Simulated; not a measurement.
SnS2, 3R-MoS2 type, relaxed with r2SCAN+rVV10: 3 runs, each a construction of maximally localised Wannier functions. Space group R3m (No. 160), trigonal; conventional cell a = 3.579 Å, c = 18.243 Å, 22.49 Å³ an atom. Sn has 6 S at 2.61 Å; S has 3 Sn at 2.61 Å. (Calculated; spin-unpolarised; the phase may be known or hypothetical.)

```
CELL_PARAMETERS angstrom
1.78954 1.03319 6.08114
-1.78954 1.03319 6.08114
0.00000 -2.06638 6.08114
ATOMIC_POSITIONS crystal
Sn 0.00000 0.00000 0.00000
S 0.42113 0.42113 0.42113
S 0.24553 0.24553 0.24553
```

Windows count from the top of the filled bands; a dash means that no such window was set (without an outer window there is no disentanglement). Rows marked drawn have settings drawn at random (some not listed).

```
functional  SCF mesh  trial orbitals  functions   mesh    window (eV)  frozen (eV)  settings  Ω total (Å²)  Ω invariant (Å²)  largest spread (Å²)  least projectability  interpolation miss of the model's filled bands (eV, to the nearest computed level)
    r2SCAN     6×6×6        S s, S p          8  6×6×6              –            –    chosen         13.30             11.72                 1.69                  0.51                                                                               0.109
     HSE06     6×6×6        S s, S p          8  6×6×6              –            –    chosen         12.87             11.36                 1.65                  0.57                                                                                   –
       PBE     6×6×6        S s, S p          8  6×6×6  -18.3 to +8.4            –     drawn          9.20              7.37                 1.21                  0.94                                                                               2.215
```

1 of the rows take their functions from a window without a frozen part or with a poor projection: such a subspace needn't follow the bands named, so its spread can't be set beside the others.

A dash in the last column means that the miss wasn't evaluated.

The runs are scalar-relativistic, without spin-orbit coupling.

Cost: 3 timed runs behind this (inputs of 3 atoms) needed 6.7 s to 6.4 min of wall time each, on 4 threads of Arm Neoverse V1. Launch command: `dft run input.yaml --threads 4 --pin off --max-ram 3686MiB --backend cpu --events-out ev --progress --plain --runs-dir out`. The hosts were shared, so the times are rough. The program was a development build.
